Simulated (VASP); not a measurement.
# Zn: spin susceptibility from a Zeeman field

Zn, P6_3/mmc (no. 194), 2 atoms in the cell. LDA, Zeeman field on the spins; PAW potentials Zn (LDA set).

BEXT (eV): 0.005.

## Input

INCAR.step1:
```
PREC = Accurate ; ENCUT = 600
EDIFF = 1E-8 ; NELM = 200
ALGO = Normal ; ISMEAR = -5
SIGMA = 0.1 ; LREAL = False
LASPH = True ; LMAXMIX = 4
LORBIT = 11 ; LWAVE = False
LCHARG = True ; GGA = CA
VOSKOWN = 1 ; ISPIN = 2
MAGMOM = 2*0 ; NBANDS = 20
```

INCAR.step2, as INCAR.step1 but for:
```
- LCHARG = True
+ LCHARG = False
+ BEXT = -0.005
+ ICHARG = 11
```

INCAR.step3, as INCAR.step2 but for:
```
- BEXT = -0.005
+ BEXT = 0.005
```

INCAR.step4, as INCAR.step3 but for:
```
- BEXT = 0.005
- ICHARG = 11
+ BEXT = -0.005
+ ICHARG = 1
```

INCAR.step5, as INCAR.step4 but for:
```
- BEXT = -0.005
+ BEXT = 0.005
```

KPOINTS:
```
Automatic mesh
0
Gamma
  34 34 16
  0 0 0
```

POSCAR:
```
Zn
1.0
    2.6700000000      0.0000000000      0.0000000000
   -1.3350000000      2.3122878281      0.0000000000
    0.0000000000      0.0000000000      4.9660000000
Zn
2
Direct
    0.6666666667      0.3333333333      0.7500000000
    0.3333333333      0.6666666667      0.2500000000
```

Commands (each step's output is kept before the next begins):
```
cat potpaw_LDA.64/Zn/POTCAR > POTCAR
cp INCAR.step1 INCAR
mpirun -np 4 vasp_std > vasp.out
cp INCAR.step2 INCAR
mpirun -np 4 vasp_std > vasp.out
cp INCAR.step3 INCAR
mpirun -np 4 vasp_std > vasp.out
cp INCAR.step4 INCAR
mpirun -np 4 vasp_std > vasp.out
cp INCAR.step5 INCAR
mpirun -np 4 vasp_std > vasp.out
```

## Result

- Spin response (muB per atom per eV): 0.23
- Stoner enhancement: 1.12
- Spin susceptibility (1e-6 emu per mole of atoms): 7

Spin moment in the field:

| BEXT (eV) | Density fixed (muB) | Density relaxed (muB) |
|---|---|---|
| -0.005 | 0.0020 | 0.0023 |
| 0.005 | -0.0020 | -0.0023 |

BEXT raises the spin-up levels and lowers the spin-down ones by its value.

VASP 6.6.1 took 578 s on 4 cores (Intel Xeon 6975P-C (Granite Rapids)), a shared host.
